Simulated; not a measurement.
This guess for Y4F3 is about to be relaxed.

```cif
data_structure
_symmetry_space_group_name_H-M 'P-43m'
_symmetry_Int_Tables_number 215
_cell_length_a 5.1825
_cell_length_b 5.1825
_cell_length_c 5.1825
_cell_angle_alpha 90.000
_cell_angle_beta 90.000
_cell_angle_gamma 90.000
_cell_volume 139.19
loop_
_atom_site_label
_atom_site_type_symbol
_atom_site_symmetry_multiplicity
_atom_site_Wyckoff_symbol
_atom_site_fract_x
_atom_site_fract_y
_atom_site_fract_z
_atom_site_occupancy
Y1 Y 4 e 0.72378 0.27622 0.27622 1
F1 F 3 d 0.00000 0.00000 0.50000 1
```

Theory: DFT PBE, scalar-relativistic, plane waves, PAW. Cutoff 420 eV, Gaussian smearing, Γ-centred meshes. Cell and atoms relax first on a coarse mesh, the cell is then made exact in the group found at 0.06 to 0.08 Å, and last on a converged mesh; the steps can't lower the symmetry of their start. No spin polarisation.

A guess keeps its type if space group and coordination stay and the shape of the cell changes little (axis ratios within about 15 %, angles within 6°); the volume may change.

Q: Does this structure survive the relaxation?

A: It keeps its type. The symmetry stays P-43m (No. 215). The volume per atom grows by 15.5 %, from 19.9 to 23.0 Å³. The shortest distance goes from 2.33 Å (Y–F) to 2.35 Å (Y–F). Counting neighbours within 15 % of an atom's shortest distance, the start has F 4, Y 3 and the end F 4, Y 3.

The last run used a 6×6×6 mesh for its 7-atom cell and Gaussian smearing of 0.10 eV. An odd number of electrons in the primitive cell allows no gap without spin; a larger cell or a magnetic state could open one. A structure relaxed within its symmetry needn't be a true minimum. Another cell of the same search, in P-42m, lies 125 meV/atom lower, so this cell isn't the stable form at this level.

Wall time of the runs with 7 atoms in the input, where recorded: PBE single point (2 runs), 29 to 30 s each; PBE cell relaxation (3 runs), 16 to 80 s each. They ran on one thread of Intel Xeon at 2.7 GHz. Launch command: `dft run input.yaml --threads 1 --pin off --max-ram 2560MiB --backend cpu --events-out ev --progress --plain --runs-dir out`. The times give a sense of scale, and aren't a controlled comparison. The hosts were shared, and the program was a development build.
